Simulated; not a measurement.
Computed with DFT PBE, scalar-relativistic, plane waves, PAW. Settings: cutoff 420 eV, Γ-centred meshes spaced at most about 0.3 Å⁻¹, and about 0.25 Å⁻¹ or finer for metals (2π included), Gaussian smearing. No spin polarisation.

All energies are static (0 K, no zero-point motion).

Task: Which of these relaxed structures of LaHg3N2 is the lowest in energy?
A.

```xyz
6
Lattice="5.7231 0.0000 0.0000 -2.8616 4.9564 0.0000 0.0000 0.0000 3.9945" Properties=species:S:1:pos:R:3 pbc="T T T"
La    0.0000    0.0000    1.9972
Hg    2.8616    0.0000    0.0000
Hg   -1.4308    2.4782    0.0000
Hg    1.4308    2.4782    0.0000
N     0.0000    3.3043    1.9972
N     2.8616    1.6521    1.9972
```

B.

```xyz
6
Lattice="4.5643 0.0000 0.0000 0.0000 4.5643 0.0000 0.0000 0.0000 6.9350" Properties=species:S:1:pos:R:3 pbc="T T T"
La    2.2822    2.2822    0.0000
Hg    2.2822    0.0000    3.8155
Hg    0.0000    2.2822    3.1196
Hg    0.0000    0.0000    0.0000
N     2.2822    0.0000    6.1201
N     0.0000    2.2822    0.8150
```

Result: B. The other, A, lies 0.67 eV/atom higher. Forms: B P-4m2; A P6/mmm. Counting N atoms around Hg and La (those within 1.25 times the shortest such distance or 1.15 times the sum of covalent radii; the shortest distance is added where it is long for a bond; a slash parts the counts of unlike sites): B has La 4, Hg 1/4 from 2.4 Å; A has La 6 from 3.3 Å, Hg 4 from 2.6 Å. Both come from invented guesses. Even the lowest of the cells shown lies +0.14 eV/atom against the elements.

These runs have no spin–orbit coupling, which can matter for Hg. In P-4m2, P6/mmm an odd number of electrons in the primitive cell allows no gap without spin; a larger cell or a magnetic state could open one. A magnetic state wasn't ruled out in cells without spin, among them P-4m2, P6/mmm. Cells relaxed within their symmetry can be saddle points. Some structure types and database cells were kept out of the candidates from the start, so a known form may be missing.
